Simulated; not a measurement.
This Al5BN6 structure is the end of a relaxation. The cell was found from a structure generator's guess, not taken from experiment.

Level of theory: DFT PBE, scalar-relativistic, plane waves, PAW. Cutoff 420 eV, Γ-centred mesh, Gaussian smearing, no spin polarisation.

```yaml
crystal:
  lattice:
    - [3.05319, 0.00000, 0.00000]
    - [-1.52659, 2.64414, 0.00000]
    - [0.00000, 0.00000, 27.40878]
  atoms:
    - { symbol: Al, position: [0.66667, 0.33333, 0.00000] }
    - { symbol: Al, position: [0.66667, 0.33333, 0.32961] }
    - { symbol: Al, position: [0.66667, 0.33333, 0.67039] }
    - { symbol: Al, position: [0.33333, 0.66667, 0.83517] }
    - { symbol: Al, position: [0.33333, 0.66667, 0.16483] }
    - { symbol: B, position: [0.33333, 0.66667, 0.50000] }
    - { symbol: N, position: [0.00000, 0.00000, 0.00000] }
    - { symbol: N, position: [0.00000, 0.00000, 0.32969] }
    - { symbol: N, position: [0.00000, 0.00000, 0.67031] }
    - { symbol: N, position: [0.00000, 0.00000, 0.83517] }
    - { symbol: N, position: [0.00000, 0.00000, 0.16483] }
    - { symbol: N, position: [0.00000, 0.00000, 0.50000] }
```

Formation energies are uncorrected and refer to the elements' standard structures at the same level (N₂ as a molecule).

Problem. What space group does it have?

Solution. P-6m2 (No. 187). Conventional cell: a = 3.053 Å, c = 27.409 Å. Al on a site of symmetry -6m2 is surrounded by 3 N at 1.76 Å; Al on a site of symmetry 3m is surrounded by 3 N at 1.76 Å; B has 3 N at 1.76 Å; N on a site of symmetry -6m2 is surrounded by 3 Al at 1.76 Å; 4 more sites not described.

Problem. How far does it lie from the elements in energy?

Solution. −0.622 eV/atom.

Problem. Is it a metal?

Solution. No, the gap on the 12×12×1 mesh is 1.62 eV.

The last run used a 12×12×1 mesh (in the run's order of axes) for its 12-atom cell and Gaussian smearing of 0.02 eV. Weakly bound directions are ill-defined at this level, which has no dispersion term. Kohn–Sham gaps at this level usually fall short of measured ones. Symmetry constrained the relaxation, so the result can be a saddle point. Another cell of Al5BN6 relaxed alike, in P-6m2, lies 285 meV/atom lower, so this cell isn't the stable form at this level.

Wall time of the runs with 12 atoms in the input, where recorded: PBE single point, 3.9 s; PBE cell relaxation (4 runs), 28 s to 6.8 min each. They ran on one thread of Intel Xeon Platinum 8259CL (Skylake/Cascade Lake). Launch command: `dft run input.yaml --threads 1 --pin off --max-ram 2560MiB --backend cpu --events-out ev --progress --plain --runs-dir out`. The times give a sense of scale, and aren't a controlled comparison. The hosts were shared, so the times are rough. The program was a development build.
